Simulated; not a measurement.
Computed with DFT PBE, scalar-relativistic, plane waves, PAW. Settings: cutoff 420 eV, Γ-centred meshes spaced at most about 0.3 Å⁻¹, and about 0.25 Å⁻¹ or finer for metals (2π included), Gaussian smearing. No spin polarisation in the final relaxations.

Temperature and zero-point effects are left out.

Two forms of Ge5Pt were relaxed alike.

A.

Space group P6/mmm (No. 191). a = 4.690 Å, b = 4.690 Å, c = 5.820 Å, α = 90.00°, β = 90.00°, γ = 120.00°
```json
{"atom": "Ge", "site": "4h", "symmetry": "3m.", "x": "0.3333", "y": "0.6667", "z": "0.2671"}
{"atom": "Ge", "site": "1a", "symmetry": "6/mmm", "x": "0.0000", "y": "0.0000", "z": "0.0000"}
{"atom": "Pt", "site": "1b", "symmetry": "6/mmm", "x": "0.0000", "y": "0.0000", "z": "0.5000"}
```

B.

Space group P-6m2 (No. 187). a = 3.399 Å, b = 3.399 Å, c = 11.709 Å, α = 90.00°, β = 90.00°, γ = 120.00°
```tsv
atom	site	symmetry	x	y	z
Ge	2i	3m.	0.6667	0.3333	0.8328
Ge	1a	-6m2	0.0000	0.0000	0.0000
Ge	2g	3m.	0.0000	0.0000	0.3565
Pt	1f	-6m2	0.6667	0.3333	0.5000
```

Task: Which would you expect to be lower, and how large is the difference?

Result: B is lower, by 125 meV/atom. A has space group P6/mmm (No. 191), 18.5 Å³/atom and no gap on its mesh; B has space group P-6m2 (No. 187), 19.5 Å³/atom and no gap. Counting Ge atoms around Pt (those within 1.25 times the shortest such distance or 1.15 times the sum of covalent radii), A has Pt 14 and B has Pt 6. The lower one is the more open, so pressure narrows the difference. Even the lower one lies +0.14 eV/atom against the reference forms of the elements (uncorrected), so neither is stable at this level. Both come from invented guesses.

Spin–orbit coupling, which can matter for Pt, is left out. Cells relaxed within their symmetry can be saddle points.

The lower count of Ge neighbours around Pt goes with the lower energy, because the count says little about bond strength here. In A, Pt sits in a large germanium cage whose contacts are all well beyond a normal Pt-Ge bond, so the 14 neighbours amount to many weak interactions. In B, the 6 neighbours form a trigonal prism at close to bonding distance, which allows much stronger overlap between Pt 5d and Ge 4p states. This probably accounts for much of B's advantage of 125 meV/atom, although the germanium framework changes as well and the two contributions are not separated.

B's larger volume fits this picture: its short Pt-Ge bonds coexist with a loosely packed germanium region, whereas A fills space more evenly without bonding Pt well. Neither framework retains the short tetrahedral bonds of elemental germanium, a loss that the Pt-Ge bonding evidently fails to repay. Since platinum digermanide is a known compound, separation into it and germanium should be a still stronger competitor than separation into the elements.

Timing: of two of the runs behind this (PBE cell relaxation; inputs of 6 atoms), the shorter took 64 s of wall time and the longer 86 s, on one thread of Intel Xeon 6975P-C (Granite Rapids). Launch command: `dft run input.yaml --threads 1 --pin off --max-ram 2560MiB --backend cpu --events-out ev --progress --plain --runs-dir out`. The hosts were shared with other jobs. The program was a development build.
